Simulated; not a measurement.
# CdBiBrO2: input and output

The input, for the program (plane waves, PAW):

```yaml
crystal:
  lattice:
    - [7.843051, 0.0, 0.0]
    - [0.0, 4.278958, 0.0]
    - [-1.2518, 0.0, 6.136863]
  atoms:
    - { symbol: O, position: [0.864, 0.25, 0.513] }
    - { symbol: O, position: [0.136, 0.75, 0.487] }
    - { symbol: O, position: [0.4, 0.25, 0.555] }
    - { symbol: O, position: [0.6, 0.75, 0.445] }
    - { symbol: Br, position: [0.8182, 0.75, 0.036] }
    - { symbol: Br, position: [0.1818, 0.25, 0.964] }
    - { symbol: Cd, position: [0.9092, 0.75, 0.6637] }
    - { symbol: Cd, position: [0.0908, 0.25, 0.3363] }
    - { symbol: Bi, position: [0.5954, 0.25, 0.3101] }
    - { symbol: Bi, position: [0.4046, 0.75, 0.6899] }
  symmetry: { tolerance: 0.0003 }
kpoints:
  mp_grid: { grid: [4, 6, 4], shift: [0, 0, 0] }
  band_path:
    path:
      - [0.0, 0.0, 0.0]
      - [0.0, -0.5, 0.0]
      - [0.5, -0.5, 0.0]
      - [0.5, 0.0, 0.0]
      - [0.0, 0.0, 0.0]
      - [0.5, 0.0, -0.5]
      - [0.5, -0.5, -0.5]
      - [0.0, -0.5, 0.0]
      - [0.0, -0.5, -0.5]
      - [0.0, 0.0, -0.5]
      - [0.0, 0.0, 0.0]
    npoints: 6
magnetization:
  spin_polarized: false
scf:
  occupations: { method: fermi_dirac }
  lower_state_search: "off"
  max_iter: 200
hamiltonian:
  pseudopotentials: { kind: paw }
  xc: r2scan
basis:
  ecutwfc: 500
  fft_grid_basis: typed
output:
  forces: true
  stress: true
  eigenvalues: true
  populations: true
  elf: true
  write_potential: true
  volumetric_format: npy
  dos:
    e_range: [-12, 8]
    de: 0.05
    projected: { site_lists: { Bi: [Bi], Br: [Br], Cd: [Cd], O: [O] } }
checkpoint:
  read: saved_state
```

The run starts from an earlier solution of this cell. 

Output (shortened):

```
Pseudopotentials: kind: paw
Pseudopotential: O, paw, valence charge 6, recommended cutoff 500 eV (meta_gga), O.paw
Pseudopotential: Br, paw, valence charge 7, recommended cutoff 500 eV (meta_gga), Br.paw
Pseudopotential: Cd, paw, valence charge 20, recommended cutoff 500 eV (meta_gga), Cd.paw
Pseudopotential: Bi, paw, valence charge 15, recommended cutoff 500 eV (meta_gga), Bi.paw
Functional definition: r2SCAN
  exchange = r2scan_x(k0 = k0, k1 = k1, a1 = a1)
  correlation = r2scan_c
Crystal: 10 atoms, lattice volume = 205.954 Å³
Basis set: ecut = 500 eV, 5243 PW (Γ), exchange–correlation on 240×128×192 points (64 copies of the dense FFT grid, shifted against one another)
Bands: 65, of which v1, the nominal top of the filled ones, is band 54 counted from 1 (53 counted from 0)
Symmetry: 4 space group operations
Space group: P21/m (ITA 11), of the structure as read, at distance tolerance 1.8e-3 Å
k-points: 40 of 96
Initial density: read from a saved state, or passed on in memory by an earlier SCF of this step, an earlier step, the calling program or the single point that the run made first
Functional: x = r2scan, c = r2scan; τ floored in thin density (d = 2e-4 eV/Å³)
SCF iter   1: F=-49220.3415 eV  Δρ=6.08e-4  dr2=5.99e-4  dr2_τ=8.92e-4
SCF iter   2: F=-49220.3418 eV  Δρ=3.22e-4  dr2=1.91e-4  dr2_τ=5.58e-5
SCF iter   3: F=-49220.3419 eV  Δρ=1.27e-4  dr2=3.47e-5  dr2_τ=3.84e-6
SCF iter   4: F=-49220.3419 eV  Δρ=5.99e-5  dr2=7.21e-6  dr2_τ=1.12e-6
SCF iter   5: F=-49220.3419 eV  Δρ=1.61e-5  dr2=4.39e-7  dr2_τ=1.13e-7
SCF iter   6: F=-49220.3419 eV  Δρ=5.81e-6  dr2=5.91e-8  dr2_τ=7.45e-9
Free energy (F): -49220.3419 eV
Harris-Foulkes:  -49220.3419 eV  (|F-HF|=7.92e-9)
Internal energy: -49220.3419 eV  (E = F + TS)
E sigma→0 (E₀):  -49220.3419 eV
Entropy (-TS):    0.0000 eV (-0.000 meV/atom)
Fermi energy:    8.2316 eV
--- Per-component energies (eV) ---
  E_band       = -1340.4048
  E_kinetic    = 2574.3129
  E_local      = -14164.1735  (includes V_loc(G=0)·N_el)
  E_nonlocal   = 1534.0609
  E_hartree    = 5981.2029
  E_xc         = -1410.3154
  E_vxc        = -1450.3872  (∫ρ·V_xc dr)
  E_paw        = -34773.8509  (= ΣΔE_a)
  E_vpaw       = -1890.4266  (= ΣTr[D̂ρ^β])
  E_aug_tail   = 0.0034  (compensation charges beyond the density's cutoff)
  E_vtau       = 93.7914  (kinetic-family band-sum trace: ∫τ·v_τ [+ j·A + Jᵃ·Aᵃ] dr)
  E_ewald      = -8961.7597
  E_core_change = 0.1774  (= ΣΔE_core)
  E_smearing   =  0.0000  (= −TS)
--- Forces (eV/Å), atoms counted from 1 ---
  atom   1  O     -1.0938     0.0000    -0.6647
  atom   2  O      1.0938     0.0000     0.6647
  atom   3  O      0.8632     0.0000    -0.6098
  atom   4  O     -0.8632     0.0000     0.6098
  atom   5  Br    -0.4911     0.0000     0.2976
  atom   6  Br     0.4911     0.0000    -0.2976
  atom   7  Cd     0.2366     0.0000    -1.0505
  atom   8  Cd    -0.2366     0.0000     1.0505
  atom   9  Bi     0.5608     0.0000     1.6956
  atom  10  Bi    -0.5608     0.0000    -1.6956
--- Stress (GPa, compression-positive) ---
       -6.1898       0.0000      -1.0477
        0.0000      -5.2050       0.0000
       -1.0477       0.0000      -2.0095
  P = ⅓ Tr σ = -4.4681 GPa (-44.681 kbar)
```

Origin: a known structure type with other elements, at an estimated volume, so it need not be a known compound. Caveats: atoms or cell far from equilibrium.

The run behind this (10 atoms in its input) took 1.7 min of wall time on one thread (processor not recorded). The program was a development build.
